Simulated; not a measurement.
All numbers below come from DFT PBE, scalar-relativistic, plane waves, PAW. All cells share a 420 eV cutoff and Γ-centred k meshes spaced about 0.3 Å⁻¹ or finer (0.25 for metals, 2π included). These runs have no spin polarisation.

All energies are static (0 K, no zero-point motion).

Two forms of Mg2Ti2O3 were relaxed alike.

A.

```yaml
crystal:
  lattice:
    - [1.47137, 0.84950, 10.02952]
    - [-1.47137, 0.84950, 10.02952]
    - [0.00000, -1.69899, 10.02952]
  atoms:
    - { symbol: Mg, position: [0.62553, 0.62553, 0.62553] }
    - { symbol: Mg, position: [0.37447, 0.37447, 0.37447] }
    - { symbol: Ti, position: [0.87106, 0.87106, 0.87106] }
    - { symbol: Ti, position: [0.12894, 0.12894, 0.12894] }
    - { symbol: O, position: [0.25190, 0.25190, 0.25190] }
    - { symbol: O, position: [0.74810, 0.74810, 0.74810] }
    - { symbol: O, position: [0.00000, 0.00000, 0.00000] }
```

B.

```yaml
crystal:
  lattice:
    - [4.25565, 0.00000, 0.00000]
    - [0.00000, 4.25565, 0.00000]
    - [0.00000, 0.00000, 4.27331]
  atoms:
    - { symbol: Mg, position: [0.00000, 0.00000, 0.00000] }
    - { symbol: Mg, position: [0.50000, 0.50000, 0.00000] }
    - { symbol: Ti, position: [0.00000, 0.50000, 0.50000] }
    - { symbol: Ti, position: [0.50000, 0.00000, 0.50000] }
    - { symbol: O, position: [0.00000, 0.50000, 0.00000] }
    - { symbol: O, position: [0.50000, 0.00000, 0.00000] }
    - { symbol: O, position: [0.00000, 0.00000, 0.50000] }
```

Question: Which form is favoured at zero pressure, and by what margin per atom?

Answer: A is lower, by 240 meV/atom. A has space group R-3m (No. 166), 10.7 Å³/atom and no gap on its mesh; B has space group P4/mmm (No. 123), 11.1 Å³/atom and no gap. Counting O atoms around Mg and Ti (those within 1.25 times the shortest such distance or 1.15 times the sum of covalent radii; a slash parts the counts of unlike sites), A has Mg 6, Ti 3 and B has Mg 4/6, Ti 4. Both come from trial cells of a structure search.

Trial moments fell under 0.15 μB along the way in R-3m and P4/mmm; another start might hold them. With atoms moved at random, A came back. B had no clear such test and can be a saddle point.

Wall-clock times, where recorded: PBE cell relaxation (4 runs, 7 atoms), 28 to 74 s each on one thread; PBE phonon run, 15 min on 3 threads. They ran on Intel Xeon 6975P-C (Granite Rapids). Launch command of the longest: `dft run input.yaml --threads 3 --pin off --max-ram 7680MiB --backend cpu --events-out ev --progress --plain --runs-dir out`. The times give a sense of scale, and aren't a controlled comparison. The hosts were shared with other jobs. The program was a development build.
